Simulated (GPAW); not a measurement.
# YN (P-6m2) in GPAW: reference runs

Reference runs on YN: the cell as given.

Everything below comes from runs of GPAW 26.7.0. Logs are shortened: lines on timing, memory, paths and dates and some standing lists are left out, and cuts for length are marked. The log counts tension as positive stress, the text compression.

### 1 The structure

It takes space group P-6m2 (No. 187, hexagonal). The conventional cell has a = 3.355 Å, b = 3.355 Å, c = 3.053 Å, α = 90.00°, β = 90.00°, γ = 120.00°. Y (site symmetry -6m2) is surrounded by 6 N at 2.47 Å. Around N (site symmetry -6m2) lie 6 Y at 2.47 Å.

The cell was built by a generator and needn't be a form met in nature.

### 2 Single point, PBE

run.py reads:

```python
from ase import Atoms
from ase.dft.bandgap import bandgap
from ase.io import write
from ase.units import Bohr, GPa
from gpaw import GPAW, PW
from gpaw.elf import elf_from_dft_calculation

atoms = Atoms(['Y', 'N'],
              cell=[[3.3548887643, 0.0, 0.0],
                    [-1.6774443822, 2.9054188968, 0.0],
                    [0.0, 0.0, 3.05272]],
              scaled_positions=[[0.66667, 0.33333, 0.0],
                                [0.3333366667, 0.6666633333, 0.5]],
              pbc=True)

calc = GPAW(mode=PW(800),
            xc='PBE',
            kpts={'size': (9, 9, 9), 'gamma': True},
            occupations={'name': 'fermi-dirac', 'width': 0.05},
            nbands=18,
            convergence={'density': 1e-05, 'energy': 1e-05},
            maxiter=150,
            txt='gpaw.txt')
atoms.calc = calc
energy = atoms.get_potential_energy()
forces = atoms.get_forces()
stress = atoms.get_stress()
calc.write('gs.gpw')
write('result.traj', atoms)
print(f'Energy: {energy:.6f} eV')
print('Forces (eV/A):')
print(forces.round(4))
print('Stress (GPa):', (stress / GPa).round(3))
print('Fermi level:', round(calc.get_fermi_level(), 4), 'eV')
print(f'Gap: {bandgap(calc)[0]:.4f} eV, direct: {bandgap(calc, direct=True)[0]:.4f} eV')

# fields on the real-space grid
write('density.cube', atoms, data=calc.get_pseudo_density() * Bohr**3)
write('potential.cube', atoms, data=calc.get_electrostatic_potential())
write('elf.cube', atoms, data=elf_from_dft_calculation(calc).data)
```

Potentials or basis: GPAW PAW data sets (gpaw-data 1.2.1), pw.

Launch:

```
> OMP_NUM_THREADS=1 python run.py
```

gpaw.txt:

```text
__  _  _
 | _ |_)|_||  |
 |__||  | ||/\| - 26.7.0

Input parameters:
  mode=PW(ecut=800.0),
  convergence={'density': 1e-05, 'energy': 1e-05},
  kpts=MonkhorstPack(size=(9, 9, 9), gamma=True),
  maxiter=150,
  nbands=18,
  occupations=Occupations(name='fermi-dirac', width=0.05),
  xc=XC(name='PBE')

Diagonalizing LCAO Hamiltonian
Converting LCAO to pw mode

        N

           Y

Atoms  # Å, Bohr magnetons
|   | symbol |        x |        y |        z |    initial magnetic moments |
|---|--------|----------|----------|----------|-----------------------------|
| 0 |      Y | 1.677461 | 0.968463 | 0.000000 | ( 0.0000,  0.0000,  0.0000) |
| 1 |      N | 0.000017 | 1.936936 | 1.526360 | ( 0.0000,  0.0000,  0.0000) |

Unit cell  # Å
| periodic |         x |        y |        z |  lengths |     angles |
|----------|-----------|----------|----------|----------|------------|
|      yes |  3.354889 | 0.000000 | 0.000000 | 3.354889 |  90.000000 |
|      yes | -1.677444 | 2.905419 | 0.000000 | 3.354889 |  90.000000 |
|      yes |  0.000000 | 0.000000 | 3.052720 | 3.052720 | 120.000000 |

Number of symmetries: 4
Symmetry operations  # r_c * U_cc + t_c -> r_c
|   | kind |            matrix            |
|---|------|------------------------------|
| 0 |  E   |  1, 0, 0,  0, 1, 0,  0, 0, 1 |
| 1 |  σ   |  1, 0, 0,  0, 1, 0,  0, 0,-1 |
| 2 |  σ   |  0,-1, 0, -1, 0, 0,  0, 0, 1 |
| 3 |  C2  |  0,-1, 0, -1, 0, 0,  0, 0,-1 |

BZ-sampling:
  Number of BZ points: 729
  Number of IBZ points: 125

  Monkhorst-Pack size: [9, 9, 9]
  Monkhorst-Pack shift: [0, 0, 0]

K-points  # in reciprocal-cell coordinates
|     |                                coordinates |     weight |
|-----|--------------------------------------------|------------|
|   0 | (  0.00000000,   0.00000000,   0.00000000) | 0.00137174 |
|   1 | (  0.00000000,   0.00000000,   0.11111111) | 0.00274348 |
|   2 | (  0.00000000,   0.00000000,   0.22222222) | 0.00274348 |
|   3 | (  0.00000000,   0.00000000,   0.33333333) | 0.00274348 |
|   4 | (  0.00000000,   0.00000000,   0.44444444) | 0.00274348 |
|   5 | (  0.11111111,  -0.11111111,   0.00000000) | 0.00274348 |
|   6 | (  0.11111111,  -0.11111111,   0.11111111) | 0.00548697 |
|   7 | (  0.11111111,  -0.11111111,   0.22222222) | 0.00548697 |
|   8 | (  0.11111111,  -0.11111111,   0.33333333) | 0.00548697 |
|   9 | (  0.11111111,  -0.11111111,   0.44444444) | 0.00548697 |
| ... |                                            |            |
| 124 | (  0.44444444,   0.44444444,   0.44444444) | 0.00548697 |

Plane wave coefficients: 1556
Cutoff: 800.0 eV

Spin-components: 1 (collinear spins)
Bands:           18
Projectors:      11
Spin-degeneracy: 2
Datatype:        complex128

Parallelization:
  kpt:    1
  domain: 1
  band:   1

Density:
  Valence electrons: 16.0
  Components: 1
  Grid points: [24 24 20]
  Charge: 0.0  # |e|

Potential:
  Grid points: [24 24 20]

species:
  Y:
    name:    Yttrium
    Z:       39.0
    valence: 11
    core:    28
    charge:  0.0  # [|e|]
    compensation charges:
      type: gauss
      rc: 0.40  # [Å]
      lmax: 2
    cutoffs:
      filter: 2.39  # [Å]
      core: 1.70  # [Å]
    projectors
    | kind |    occ | energy [eV] | rcut [Å] |
    |------|--------|-------------|----------|
    |   4s |  2.000 |     -47.973 |    1.328 |
    |   5s |  2.000 |      -4.101 |    1.328 |
    |   4p |  6.000 |     -27.921 |    1.318 |
    |   5p |  0.000 |      -1.441 |    1.318 |
    |   4d |  1.000 |      -2.517 |    1.286 |
    |    d |        |      24.695 |    1.286 |

    Using partial waves for Y as LCAO basis

  N:
    name:    Nitrogen
    Z:       7.0
    valence: 5
    core:    2
    charge:  0.0  # [|e|]
    compensation charges:
      type: gauss
      rc: 0.18  # [Å]
      lmax: 2
    cutoffs:
      filter: 1.11  # [Å]
      core: 0.96  # [Å]
    projectors
    | kind |    occ | energy [eV] | rcut [Å] |
    |------|--------|-------------|----------|
    |   2s |  2.000 |     -18.583 |    0.603 |
    |   2p |  3.000 |      -7.089 |    0.529 |
    |    s |        |       8.629 |    0.603 |
    |    p |        |      20.123 |    0.529 |
    |    d |        |       0.000 |    0.577 |

    Using partial waves for N as LCAO basis

Reference energy: -93573.105437  # eV

eigensolver:
  PPCG
  Converge bands: occupied
  niter=2

density mixing:
  MSR1-Mixer
  Pratt-step length: 0.05
  Maximum mixing coefficient: 0.75
  Old densities: 10
  SVD Regularization: 0.005
  Good broyden scale: 1.0
  Trust region scale: 1.0
  Backstep threshold: 4.0
  History deletion threshold: 6.0
  Fourier metric: weight=20.0, sigma=0.015

occupation numbers:
  Fermi-Dirac:
    width: 0.0500  # eV

poisson solver:
  ecut: 6400.0  # eV

xc functional:
  name: PBE with 2 nearest neighbor stencil

convergence criteria:
- Maximum integral of absolute [dens]ity change: 1e-05 electrons / valence electron
- Maximum [total energy] change in last 3 cyles: 1e-05 eV / valence electron
- Maximum integral of absolute [eigenst]ate change: 4e-08 eV^2 / valence electron
maximum number of iterations: 150

SCF iterations
|iter     | |      energy | eigst |  dens |
|---------|-|-------------|-------|-------|
|iter:   1| |  -18.016398 | -0.22 |       |
|iter:   2| |  -17.246008 | -2.15 | -0.80 |
|iter:   3| |  -15.651325 | -1.28 | -0.86 |
|iter:   4| |  -15.634491 | -2.55 | -1.44 |
|iter:   5| |  -15.637508 | -2.94 | -1.65 |
|iter:   6| |  -15.636423 | -4.46 | -2.48 |
|iter:   7| |  -15.636460 | -5.45 | -3.02 |
|iter:   8| |  -15.636467c| -6.81 | -3.56 |
|iter:   9| |  -15.636466c| -7.81c| -4.18 |
|iter:  10| |  -15.636466c| -8.39c| -5.06c|

Converged in 10 steps
Energy contributions relative to reference atoms: (reference = -93573.105437)

Energy contributions:
  Kinetic:          12.230060
  Coulomb:         -11.702400
  Zero:             -0.164897
  External:          0.000000
  Xc:              -15.998945
  Entropy:          -0.000567
  Spinorbit:         0.000000
  ----------------------------
  Free energy:     -15.636749
  Extrapolated:    -15.636466

dipole moment: (2.909124, -1.679583, -11.387490)  # |e|*Ang

Fermi level: 8.873
Eigenvalues  # (at kpt = [0.000, 0.000, 0.000])
| band index |      eig [eV] | occ [0-2] |
|------------|---------------|-----------|
|          0 |       -32.930 |     2.000 |
|          1 |       -12.605 |     2.000 |
|          2 |       -12.605 |     2.000 |
|          3 |       -12.356 |     2.000 |
|          4 |        -4.412 |     2.000 |
|          5 |         7.180 |     2.000 |
[... 8 lines left out ...]
|         14 |        21.911 |     0.000 |
|         15 |        24.081 |     0.000 |
|        ... |               |           |
|         17 |        26.464 |     0.000 |

Gap: 0.097 eV
Transition (v -> c):
  (s=0, k=0, n=7, [0.00, 0.00, 0.00]) -> (s=0, k=0, n=8, [0.00, 0.00, 0.00])
No difference between direct/indirect transitions

Forces  # eV/Ang
|        x |       y |       z |
|----------|---------|---------|
| -0.00000 | 0.00000 | 0.00000 |  # Y    0
| -0.00000 | 0.00000 | 0.00000 |  # N    1

Stress tensor  # eV/Ang^3
|         x |         y |        z |
|-----------|-----------|----------|
|  0.006383 | -0.000001 | 0.000000 |
| -0.000001 |  0.006382 | 0.000000 |
|  0.000000 |  0.000000 | 0.007812 |

# Writing to gs.gpw (mode='')
```

It took 66 s on 1 thread of Arm Neoverse V1, shared host; peak memory 0.23 GiB.

Results:

- Free energy: -15.6367 eV
- Pressure: -1.1 GPa
- Band gap on the k mesh: 0.10 eV, direct

Caveat: an odd mesh through Γ misses points on the zone boundary, where band edges often lie.
